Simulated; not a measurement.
Level of theory: DFT PBE, scalar-relativistic, plane waves, PAW. Settings: cutoff 420 eV, Γ-centred meshes spaced at most about 0.3 Å⁻¹, and about 0.25 Å⁻¹ or finer for metals (2π included), Gaussian smearing. No spin polarisation.

Each guess is relaxed in cell and atoms at zero pressure, on a coarse mesh first where it starts far from rest and then on a converged one. The steps can't lower the symmetry of the start, but it can rise. Energies are static (0 K, no zero-point motion).

Two unrelaxed guesses for NaS3:

A.

Space group P6/mmm (No. 191). a = 4.921 Å, b = 4.921 Å, c = 4.730 Å, α = 90.00°, β = 90.00°, γ = 120.00°
| atom | site | symmetry | x | y | z |
| --- | --- | --- | --- | --- | --- |
| Na | 1b | 6/mmm | 0.0000 | 0.0000 | 0.5000 |
| S | 3g | mmm | 0.5000 | 0.0000 | 0.5000 |

B.

Space group Fm-3m (No. 225). a = 6.883 Å, b = 6.883 Å, c = 6.883 Å, α = 90.00°, β = 90.00°, γ = 90.00°
```csv
atom,site,symmetry,x,y,z
Na,4a,m-3m,0.0000,0.0000,0.0000
S,4b,m-3m,0.5000,0.0000,0.0000
S,8c,-43m,0.2500,0.7500,0.7500
```

Question: Which guess leads to the lower structure, and by how much?

Answer: A ends lower, by 251 meV/atom. A: P6/mmm at 24.8 Å³/atom → P6/mmm at 21.6 Å³/atom; B: Fm-3m at 20.4 Å³/atom → Fm-3m (BiF3 (D0_3) type) at 18.3 Å³/atom. Counting S atoms around Na (those within 1.25 times the shortest such distance or 1.15 times the sum of covalent radii; a plus sign parts nearer from farther groups), the end of A has Na 6 and the end of B has Na 8+6. End of A. Conventional cell: a = 5.268 Å, c = 3.591 Å. Na has 6 S at 2.63 Å; around S lie 2 Na at 2.63 Å and 4 S at 2.63 Å. End of B. Conventional cell: a = 6.635 Å. Na has 8 S at 2.87 Å and 6 S at 3.32 Å; around S on a site of symmetry m-3m lie 8 S at 2.87 Å and 6 Na at 3.32 Å; around S on a site of symmetry -43m lie 4 Na at 2.87 Å, 4 S at 2.87 Å and 6 S at 3.32 Å.

Ends held by symmetry can be saddle points. Neither end is the lowest form computed: that has space group P6_3/mmc (No. 194) and lies 37 meV/atom below the better end. Even the lowest of the cells shown lies +0.23 eV/atom against the elements. In P6/mmm, Fm-3m an odd number of electrons in the primitive cell allows no gap without spin; a larger cell or a magnetic state could open one. Some types were kept out of the candidates beforehand, so the set may lack a known form.
